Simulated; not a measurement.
**ZnCd₂Te₃: which arrangement of Zn and Cd?**

Theory: DFT PBE, scalar-relativistic, plane waves, PAW. All cells share a 420 eV cutoff and Γ-centred k meshes spaced about 0.3 Å⁻¹ or finer (0.25 for metals, 2π included). No spin polarisation.

Temperature and zero-point effects are left out. Each row is a relaxed arrangement of Zn and Cd on shared sites of the zinc blende type. The column n gives the unlike atoms among the 12 nearest shared sites, averaged over those sites; energies count from the lowest row.

```tsv
row	space group	source	atoms	n (of 12)	V (Å³/atom)	gap on mesh (eV)	ΔE (meV/atom)
1	P3m1 (No. 156)	invented	6	4.00	33.95	0.58	11.4
2	I-4m2 (No. 119)	invented	6	5.33	33.89	0.66	?
3	Cc (No. 9)	invented	12	6.67	33.82	0.70	0.0
4	Imm2 (No. 44)	invented	6	6.67	33.84	0.67	0.9
```

The cell of row 2:

```yaml
crystal:
  lattice:
    - [-2.28268, 2.28268, 9.75549]
    - [2.28268, -2.28268, 9.75549]
    - [2.28268, 2.28268, -9.75549]
  atoms:
    - { symbol: Zn, position: [0.00000, 0.00000, 0.00000] }
    - { symbol: Cd, position: [0.33737, 0.33737, 0.00000] }
    - { symbol: Cd, position: [0.66263, 0.66263, 0.00000] }
    - { symbol: Te, position: [0.57489, 0.07489, 0.50000] }
    - { symbol: Te, position: [0.92511, 0.42511, 0.50000] }
    - { symbol: Te, position: [0.25000, 0.75000, 0.50000] }
```

Task: Estimate the missing energy, and say where the row ranks.

Result: 5.0 meV/atom, above row 4 and below row 1. The energy falls with n on the whole, though n alone doesn't fix it. Row 2: Zn has 4 Te at 2.71 Å; around Cd lie 4 Te at 2.85 Å; around Te on a site of symmetry 2mm lie 2 Zn at 2.71 Å and 2 Cd at 2.85 Å; around Te on a site of symmetry -4m2 lie 4 Cd at 2.85 Å.

Spin–orbit coupling, which can matter for Te, is left out. Kohn–Sham gaps at this level usually fall short of measured ones. The missing spin–orbit coupling can work the other way here. Only small cells were tried; in real samples the shared sites are often disordered. Some types were kept out of the candidates beforehand, so the set may lack a known form.

Timing: 8 of the runs behind this (PBE cell relaxation; inputs of 6 to 12 atoms) took 41 s to 11 min of wall time each (median 4.2 min), on one thread of Arm Neoverse V2. Launch command: `dft run input.yaml --threads 1 --pin off --max-ram 2560MiB --backend cpu --events-out ev --progress --plain --runs-dir out`. The hosts were shared, and the program was a development build.
